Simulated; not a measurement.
antiperovskite-structured La3InN

Computed with an electronic-structure code (plane waves, PAW, 420 eV cutoff): PBE with spin–orbit coupling, two-component spinors, Γ-centred 6×6×6 mesh, 0.05 eV Gaussian smearing; PAW files: the program's generated set soft_2.

```xyz
5
Lattice="5.1414 0.0000 0.0000 0.0000 5.1414 0.0000 0.0000 0.0000 5.1414" Properties=species:S:1:pos:R:3 pbc="T T T"
La    0.0000    2.5707    2.5707
La    2.5707    0.0000    2.5707
La    2.5707    2.5707    0.0000
In    0.0000    0.0000    0.0000
N     2.5707    2.5707    2.5707
```

The start was a prototype's sites filled with these elements; the Crystallography Open Database holds the compound in this structure.

Cell and atoms are those of this level's equilibrium.

The cell has space group Pm-3m (read at 0.01 Å). In it the stress is 0.00, 0.00, 0.00, 0.00, 0.00, 0.00 GPa and the largest force component 0.000 eV/Å. Each change below starts from this cell, without further relaxation. Stress is in GPa, positive in compression, in the order xx, yy, zz, yz, xz, xy; energies are counted from the cell above and are free energies with the smearing's entropy, which match forces and stress in a metal.

Question: What happens when atom 3 (La) is moved by 0.05 Å along z?

Answer: The energy changes by 8.2 meV per cell, and the force on it along the shift is -0.328 eV/Å (−F/u = 6.55 eV/Å²). Stress: 0.02, 0.02, 0.07, 0.00, 0.00, 0.00.
```tsv
atom	Fx (eV/Å)	Fy	Fz
La1	0.000	0.000	0.117
La2	0.000	0.000	0.117
La3	0.000	0.000	-0.328
In4	0.000	0.000	0.025
N5	0.000	0.000	0.068
```
In a harmonic crystal the energy would rise by −½F·u = ½ × 6.55 × 0.05² eV = 8.2 meV, which matches.

Question: A single strain component, atoms carried along, gave the stress 0.00, 0.00, -0.01, 0.00, 0.00, -0.76. Which component, and about how large?

Answer: An engineering strain of 2 % in xy; the energy changes by 6.4 meV per cell.

The restoring force on the displaced La is balanced mainly by the other two La atoms (0.117 eV/Å each), not by N (0.068 eV/Å), although the shift points straight along the La–N bonds. This doesn't make the La–N bond weak: each La has far more La than N neighbours, and the forces are sums over all periodic images. Along a polar bond, the curvature of the ionic attraction also probably offsets part of the short-range repulsion. In responds least (0.025 eV/Å) because its nearest La contacts lie perpendicular to the shift and are only bent, not stretched.

The shear raises the energy and is opposed by the stress, so the cubic cell resists this distortion. Since every atom sits on an inversion centre, uniform strain produces no internal forces to first order, and relaxing the atoms would leave the shear stiffness unchanged. Neither test probes rotations of the La octahedra around N, the typical instability of perovskite-type frameworks, which require a larger cell.

Timing: 3 timed runs behind this (inputs of 5 atoms) took 50 to 80 s of wall time each, on 4 threads of Intel Xeon Platinum 8259CL (Skylake/Cascade Lake). Launch command: `dft run input.yaml --threads 4 --pin off --max-ram 8192MiB --backend cpu --events-out ev --progress --plain --runs-dir out`. The hosts were shared with other jobs. The program was a development build.
